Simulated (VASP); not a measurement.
A run of VASP 6.6.1 is set up as follows.

File INCAR:

```
PREC = Accurate
ENCUT = 520
EDIFF = 1E-6
ISMEAR = -1
SIGMA = 0.02
LREAL = False
LASPH = True
NELM = 100
ALGO = Fast
ISIF = 2
LWAVE = False
LCHARG = True
GGA = PE
LELF = True
LVHAR = True
NBANDS = 64
```

File KPOINTS:

```
Automatic mesh
0
Gamma
  2 2 1
```

POSCAR

```
SnS2
1.0
    7.4000000069      0.0000000000      0.0000000000
   -3.7000000035      6.4085879940      0.0000000000
    0.0000000000      0.0000000000     14.9000000000
Sn S
4 8
Direct
    0.0000000000      0.0000000000      0.1644295333
    0.0000000000      0.5000000000      0.1644295333
    0.5000000000      0.0000000000      0.1644295333
    0.5000000000      0.5000000000      0.1644295333
    0.3333333333      0.1666666667      0.2633939286
    0.1666666667      0.3333333333      0.0654651381
    0.3333333333      0.6666666667      0.2633939286
    0.1666666667      0.8333333333      0.0654651381
    0.8333333333      0.1666666667      0.2633939286
    0.6666666667      0.3333333333      0.0654651381
    0.8333333333      0.6666666667      0.2633939286
    0.6666666667      0.8333333333      0.0654651381
```

Potentials or basis: VASP PAW PBE potentials, release 64 (Sn_d, S).

Run with:

```console
$ cat potpaw_PBE.64/Sn_d/POTCAR potpaw_PBE.64/S/POTCAR > POTCAR
$ mpirun -np 1 vasp_std > vasp.out
```

(1) What does it give for the largest force?

(2) Predict the band gap on the k mesh.

Answers

(1) 0.004 eV/Å.

(2) 1.63 eV.

Caveat: the k mesh is coarse (spacing up to 0.49 Å⁻¹), so the values aren't converged; spin-orbit coupling is left out, which moves the levels of the heavy elements.

The PBE single point behind this (12 atoms in its input) took 2.7 min on one MPI rank of AMD EPYC 9R45 (Zen 5). The host was shared, so the time is rough.
